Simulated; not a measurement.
Level of theory: DFT PBE, scalar-relativistic, plane waves, PAW. Settings: cutoff 420 eV, Γ-centred meshes spaced at most about 0.3 Å⁻¹, and about 0.25 Å⁻¹ or finer for metals (2π included), Gaussian smearing. Spin is collinear.

Each guess is relaxed in cell and atoms at zero pressure, on a coarse mesh first where it starts far from rest and then on a converged one. The steps can't lower the symmetry of the start, but it can rise. Energies are static (0 K, no zero-point motion).

Two unrelaxed guesses for MoH3:

Guess 1.

```yaml
crystal:
  lattice:
    - [4.48833, 0.00000, 0.00000]
    - [0.00000, 4.48833, 0.00000]
    - [0.00000, 0.00000, 4.48833]
  atoms:
    - { symbol: H, position: [0.50000, 0.25000, 0.00000] }
    - { symbol: H, position: [0.50000, 0.75000, 0.00000] }
    - { symbol: H, position: [0.25000, 0.00000, 0.50000] }
    - { symbol: H, position: [0.75000, 0.00000, 0.50000] }
    - { symbol: H, position: [0.00000, 0.50000, 0.25000] }
    - { symbol: H, position: [0.00000, 0.50000, 0.75000] }
    - { symbol: Mo, position: [0.50000, 0.50000, 0.50000] }
    - { symbol: Mo, position: [0.00000, 0.00000, 0.00000] }
```

Guess 2.

```yaml
crystal:
  lattice:
    - [4.78241, 0.00000, 0.00000]
    - [0.00000, 4.78241, 0.00000]
    - [0.00000, 0.00000, 3.40614]
  atoms:
    - { symbol: H, position: [0.76309, 0.26309, 0.00000] }
    - { symbol: H, position: [0.23691, 0.73691, 0.00000] }
    - { symbol: H, position: [0.26309, 0.23691, 0.00000] }
    - { symbol: H, position: [0.73691, 0.76309, 0.00000] }
    - { symbol: H, position: [0.50000, 0.50000, 0.50000] }
    - { symbol: H, position: [0.00000, 0.00000, 0.50000] }
    - { symbol: Mo, position: [0.00000, 0.50000, 0.50000] }
    - { symbol: Mo, position: [0.50000, 0.00000, 0.50000] }
```

Question: Do they relax into the same structure? If not, which is lower?

Answer: No. Guess 2 ends lower, by 45 meV/atom. Guess 1: Pm-3n at 11.3 Å³/atom → Pm-3n (A15 type) at 6.0 Å³/atom; Guess 2: P4/mbm at 9.7 Å³/atom → Pm-3m (Cu3Au (L1_2) type) at 6.2 Å³/atom. Counting H atoms around Mo (those within 1.25 times the shortest such distance or 1.15 times the sum of covalent radii), the end of guess 1 and the end of guess 2 both have Mo 12. End of guess 1. Conventional cell: a = 3.633 Å. H has 2 H at 1.82 Å, 4 Mo at 2.03 Å and 8 H at 2.22 Å; Mo is surrounded by 12 H at 2.03 Å. End of guess 2. Conventional cell: a = 2.917 Å. Around H lie 4 Mo at 2.06 Å and 8 H at 2.06 Å; Mo is surrounded by 12 H at 2.06 Å.

Cells without such a test can be saddle points. Shaken at random and relaxed again, the end of guess 2 came back. Neither end is the lowest form computed: that has space group I-4m2 (No. 119) and lies 190 meV/atom below the better end. Even the lowest of the cells shown lies +0.32 eV/atom against the elements. With hydrogen, zero-point motion can shift such differences by 10 meV/atom or more. Another magnetic order may lie lower. Some candidate types were left out of the draw beforehand, so a known form may be missing.
